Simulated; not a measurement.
WGe2As4 as a MoSi2N4-type monolayer at its r2SCAN geometry, run at 2 levels of theory. No spin polarisation. The prototype was imposed, so other structures may be more stable.

The r2SCAN input:
```yaml
crystal:
  lattice:
    - [3.6639697644, 0.0, 0.0]
    - [-1.8319848822, 3.1730908947, 0.0]
    - [0.0, 0.0, 43.6356261688]
  atoms:
    - { symbol: W, position: [0.0, 0.0, 0.2979217016] }
    - { symbol: As, position: [0.3333333333, 0.6666666667, 0.3312216511] }
    - { symbol: As, position: [0.3333333333, 0.6666666667, 0.2646217521] }
    - { symbol: Ge, position: [0.3333333333, 0.6666666667, 0.3865629063] }
    - { symbol: Ge, position: [0.3333333333, 0.6666666667, 0.209280497] }
    - { symbol: As, position: [0.6666666667, 0.3333333333, 0.4128476025] }
    - { symbol: As, position: [0.6666666667, 0.3333333333, 0.1829958007] }
  periodic: [true, true, false]
kpoints:
  mp_grid: { grid: [12, 12, 1] }
  band_path:
    path: [[0.0, 0.0, 0.0], [0.5, 0.0, 0.0], [0.3333333333, 0.3333333333, 0.0]]
    npoints: 1
hamiltonian:
  xc: r2scan
scf:
  occupations: { method: fixed }
  n_extra_bands: 5
output:
  forces: true
  stress: true
  eigenvalues: true
```

Main results, then, where recorded, the levels near the gap in eV from the Fermi energy (columns number the bands from 0), one row a point of the path (Γ, M, K):
```
Crystal: 7 atoms, lattice volume = 507.313 Å³
Symmetry: 12 space group operations
Space group: P-6m2 (ITA 187)
```
```
Basis set: ecut = 500 eV, 12987 PW (Γ)
k-points: 19 of 144 (time reversal used)
SCF converged after 9 iterations
Free energy (F): -38461.342561 eV
Fermi energy:    -5.014145 eV
--- Forces (eV/Å), atoms counted from 1 ---
  atom   1  W       0.00000      0.00000      0.00000
  atom   2  As      0.00000      0.00000      0.00085
  atom   3  As      0.00000      0.00000    -0.00085
  atom   4  Ge      0.00000      0.00000    -0.00059
  atom   5  Ge      0.00000      0.00000      0.00059
  atom   6  As      0.00000      0.00000    -0.00081
  atom   7  As      0.00000      0.00000      0.00081
--- 2D stress c σ (N/m, compression-positive) ---
       -0.007917       0.000000       0.000000
        0.000000      -0.007917       0.000000
        0.000000       0.000000       0.000000
  P = ½ c Tr σ = -0.0079 N/m
```
```tsv
band_47	band_48	band_49	band_50	band_51	band_52	band_53
-0.586	-0.547	-0.547	-0.070	2.228	2.243	2.969
-2.305	-1.442	-1.120	-0.951	1.178	1.515	1.601
-2.059	-1.997	-1.939	0.000	0.506	0.974	2.115
```

The r2SCAN gap is direct at K: 0.51 eV.

Problem. In the first input these blocks are replaced (the band path and keys that only write files left aside):
```yaml
kpoints:
  mp_grid: { grid: [6, 6, 1] }
hamiltonian:
  xc: hse06
```
What comes out?

Solution.
```
Basis set: ecut = 420 eV, 9853 PW (Γ)
k-points: 7 of 36 (time reversal used)
Exchange kernel: α = 0.2500, screened, ω = 0.2079 Å⁻¹, Wigner–Seitz truncation, v(0) = 1046.4268 eV·Å³, q-mesh 6×6×1
hybrid outer 1: dexx = +3.581e-2 eV, tail = 2.87e-4 eV
hybrid outer 2: dexx = +5.819e-6 eV, tail = 1.19e-7 eV, Δε = 3.26e-3 eV, ΔF = 8.47e-3 eV/Å
hybrid outer 3: dexx = +1.364e-9 eV, tail = 3.39e-9 eV, Δε = 6.29e-5 eV, ΔF = 2.27e-4 eV/Å
hybrid SCF converged: 3 outer / 20 inner (+7 warm-up)
Free energy (F): -38406.332016 eV
Fermi energy:    -5.101925 eV
--- Forces (eV/Å), atoms counted from 1 ---
  atom   1  W       0.00000      0.00000      0.00000
  atom   2  As      0.00000      0.00000    -0.05719
  atom   3  As      0.00000      0.00000      0.05719
  atom   4  Ge      0.00000      0.00000    -0.03977
  atom   5  Ge      0.00000      0.00000      0.03977
  atom   6  As      0.00000      0.00000    -0.00213
  atom   7  As      0.00000      0.00000      0.00213
--- 2D stress c σ (N/m, compression-positive) ---
       -0.924543       0.000000       0.000000
        0.000000      -0.924543       0.000000
        0.000000       0.000000       0.000000
  P = ½ c Tr σ = -0.9245 N/m
```
```tsv
band_47	band_48	band_49	band_50	band_51	band_52	band_53
-0.691	-0.650	-0.650	-0.163	2.501	2.514	3.398
-2.516	-1.594	-1.256	-1.100	1.444	1.807	1.957
-2.293	-2.189	-2.136	0.000	0.676	1.304	2.507
```
The HSE06 gap is direct at K: 0.68 eV. With the atoms held, the mean in-plane stress is -0.9 N/m (compression positive). The stress of a hybrid is loosely converged here.

The hybrids run on coarser meshes, which limits their stresses and small splittings of levels.

Totals of different functionals can't be compared.

No spin-orbit coupling is included; it can move band edges with weight on the heavy atoms by tenths of an eV.

Cost: 5 timed runs behind this (inputs of 7 atoms) needed 17 s to 12 min of wall time each (median 83 s), on 4 threads of Intel Xeon Platinum 8488C (Sapphire Rapids). Among them: r2SCAN single point, 24 s; r2SCAN relaxation, 83 s; HSE06 single point, 12 min. Launch command: `dft run input.yaml --threads 4 --pin off --max-ram 5529MiB --backend cpu --events-out ev --progress --plain --runs-dir out`. Each time covers all that its run computed. The hosts were shared with other jobs. The program was a development build.
